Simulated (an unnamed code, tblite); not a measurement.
# MgTe with GFN1-xTB from a Python script

These are simulated results from tblite 0.8.0, not measurements. The cell was built from a prototype and was relaxed with r2SCAN in plane waves (unnamed code). Not every such cell is a known phase. All runs are without spin polarisation.

Space group P6_3/mmc (No. 194), hexagonal; a = 4.868 Å, c = 6.203 Å in the conventional setting, 31.82 Å³ an atom. Around Mg lie 5 Te at 2.81–3.10 Å; around Te lie 5 Mg at 2.81–3.10 Å.

tblite solves periodic systems at the zone centre alone, so the script builds a cluster of 2×2×2 conventional cells (32 atoms), which folds in a coarse mesh of k points.

The script, run.py:

```python
import json
from ase import Atoms
from ase.build import make_supercell
from ase.units import Bohr, GPa, Hartree
from tblite.interface import Calculator

atoms = Atoms(['Mg', 'Mg', 'Te', 'Te'],
              cell=[[4.867598, -0.0, -0.0], [-2.433799, 4.215464, -0.0], [-0.0, -0.0, 6.202654]],
              scaled_positions=[[0.333333, 0.666667, 0.25], [0.666667, 0.333333, 0.75], [0.666667, 0.333333, 0.25], [0.333333, 0.666667, 0.75]],
              pbc=True)
cluster = make_supercell(atoms, [[2, 0, 0], [0, 2, 0], [0, 0, 2]])
calc = Calculator('GFN1-xTB', cluster.numbers, cluster.positions / Bohr, lattice=cluster.cell[:] / Bohr, periodic=cluster.pbc)
calc.set('temperature', 0.02 / Hartree)
calc.set('max-iter', 150)
res = calc.singlepoint()
levels = res.get('orbital-energies') * Hartree
nv = round(res.get('orbital-occupations').sum() / 2)
cells = len(cluster) // len(atoms)
out = {'energy_per_cell': res.get('energy') * Hartree / cells, 'homo': levels[nv - 1], 'lumo': levels[nv],
       'stress': (-res.get('virial') * Hartree / cluster.get_volume() / GPa).tolist(), 'charges': res.get('charges')[:len(atoms)].tolist(), 'electrons': 2 * nv / cells}
json.dump(out, open('results.json', 'w'))
for key, value in out.items():
    print(key, value)
```

Command: `python run.py`.

Output:

```
------------------------------------------------------------
  cycle        total energy    energy error   density error
------------------------------------------------------------
      1     -73.13001482871  -7.2990281E+01   7.7253247E-01
      2     -73.90578470321  -7.7576987E-01   2.7158133E-01
      3     -73.94414117950  -3.8356476E-02   1.6763154E-01
      4     -73.94751305699  -3.3718775E-03   1.4920925E-02
      5     -73.94822848314  -7.1542615E-04   4.3498360E-04
      6     -73.94822775283   7.3031275E-07   6.0449804E-04
      7     -73.94822880471  -1.0518807E-06   1.6232997E-05
      8     -73.94822880635  -1.6348451E-09   4.8424486E-06
------------------------------------------------------------

energy_per_cell -251.52922498346703
homo -9.06463250119355
lumo -8.793586055435222
stress [[0.10915014237873376, 6.063035296459349e-05, 2.9416104647170197e-07], [6.0630352964545735e-05, 0.10921407889431305, -1.6983388597542143e-07], [2.941610464843803e-07, -1.6983388596866232e-07, -10.87166571426571]]
charges [0.24878186179082717, 0.24878001300769903, -0.2487802505842142, -0.24878167841976442]
electrons 16.0
```

The cycle table is in hartree for the whole cluster, and the lines after it are in eV (the energy for one cell). The printed stress is in GPa and positive in compression, and the pressure is its mean diagonal.

GFN1-xTB gives a gap of 0.27 eV. On the same cell, plane-wave PBE (unnamed code, 6×6×4 k points and the special points) gives a gap of 0.65 eV and r2SCAN a gap of 1.18 eV; on shared hosts these took about 5.9 and 14 core-seconds on the 4-atom cell. Spin-orbit coupling, left out in all these runs, can cut or reorder the gap by tenths of an eV, up to about 1 eV with Pb or Bi. xTB was fitted to molecules, so gaps, charges and pressures of solids can be far off, and the gap also depends on the size of the cluster.

The same script was run on cells scaled at fixed shape and fractional coordinates:

| volume (Å³/atom) | energy (meV/atom) | pressure (GPa, positive in compression) | gap (eV) |
| --- | --- | --- | --- |
| 28.00 | -25.2 | 2.18 | 0.42 |
| 29.91 | -29.4 | -1.24 | 0.34 |
| 31.82 | 0.0 | -3.55 | 0.27 |
| 33.73 | 52.4 | -5.14 | 0.22 |
| 35.64 | 120.4 | -6.20 | 0.17 |

A Birch-Murnaghan fit puts the minimum at 29.13 Å³/atom, 8.5 % below the given cell, with a bulk modulus of 49.8 GPa at fixed shape.

xTB was fitted mostly to molecules, and a small cluster samples few k points, so gaps, pressures and kinks along a curve can be far from a solid's.

Spin-orbit coupling is left out, which matters wherever the heavy atoms make up the band edges.
